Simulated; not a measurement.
## Electric field gradients in LiSbWO6

The cell is a COD entry whose atoms were relaxed with PBE, the cell held.

```
Li Sb W O
1.0
     4.66640    0.00000    0.00000
     0.00000   17.44350    0.00000
     0.00000    0.00000    4.99410
Li Sb W O
4 4 4 24
Direct
  0.00000 0.05040 0.25000
  0.50000 0.44960 0.75000
  0.00000 0.94960 0.75000
  0.50000 0.55040 0.25000
  0.00000 0.71776 0.25000
  0.50000 0.78224 0.75000
  0.00000 0.28224 0.75000
  0.50000 0.21776 0.25000
  0.00000 0.39990 0.25000
  0.50000 0.10010 0.75000
  0.00000 0.60010 0.75000
  0.50000 0.89990 0.25000
  0.21005 0.36603 0.55880
  0.28995 0.13397 0.05880
  0.71005 0.13397 0.44120
  0.78995 0.36603 0.94120
  0.78995 0.63397 0.44120
  0.71005 0.86603 0.94120
  0.28995 0.86603 0.55880
  0.21005 0.63397 0.05880
  0.24541 0.03996 0.60303
  0.25459 0.46004 0.10303
  0.74541 0.46004 0.39697
  0.75459 0.03996 0.89697
  0.75459 0.96004 0.39697
  0.74541 0.53996 0.89697
  0.25459 0.53996 0.60303
  0.24541 0.96004 0.10303
  0.25569 0.20514 0.57870
  0.24431 0.29486 0.07870
  0.75569 0.29486 0.42130
  0.74431 0.20514 0.92130
  0.74431 0.79486 0.42130
  0.75569 0.70514 0.92130
  0.24431 0.70514 0.57870
  0.25569 0.79486 0.07870
```

Atoms are numbered from 1 in the order listed; like atoms form one site, named after its first atom.

Computed with an electronic-structure code: DFT, r2SCAN, plane waves and PAW, scalar-relativistic, 500 eV cutoff, Γ-centred 5×2×5 k-points, Fermi–Dirac smearing 0.02 eV.

C_Q = eQV_zz/h, which is 24.18 MHz for Q = 1 b and V_zz = 10²¹ V/m²; η = (V_xx − V_yy)/V_zz. Directions are in the Cartesian axes of the cell vectors above, for the atom listed; none is given where the gradient is under 0.02 or η is above 0.95.

```
site  first atom                                    first shell  V_zz (10²¹ V/m²)     η  direction of V_zz (x, y, z)
  Li           1                             6 O at 2.08–2.21 Å            -0.014  0.82                            –
  Sb           5                             6 O at 1.99–2.01 Å              4.62  0.86               0.84 0.00 0.54
   W           9         4 O at 1.75–1.92 Å; also 2 O at 2.32 Å              24.6  0.46               0.00 1.00 0.00
 O13          13  1 W at 1.92 Å, 1 Sb at 2.00 Å, 1 Li at 2.21 Å             -7.51  0.99                            –
 O21          21             1 W at 1.75 Å, 2 Li at 2.08–2.11 Å              1.49  0.47             -0.57 -0.01 0.82
 O29          29             2 Sb at 1.99–2.01 Å, 1 W at 2.32 Å            -11.23  0.90               0.75 0.47 0.47
```

The largest force is 0.6 eV/Å, so the atoms aren't at the calculated equilibrium and relaxing them would move these values. Without spin–orbit coupling the gradients at and beside W can be off by some per cent, at some sites by more. With these PAW files V_zz is typically within 2 to 3 % of all-electron values, but misses above 10 % occur on Sb. Where η is near 1 the sign of V_zz means little.

The run took 4.2 min of wall time (4.2 min of CPU time) and 2.1 GiB at its peak, on 1 thread of Arm Neoverse V2 (aarch64; 8 cores open to the job, memory cap 3.0 GiB, no GPU), a shared host with a load of 0.6 a core.
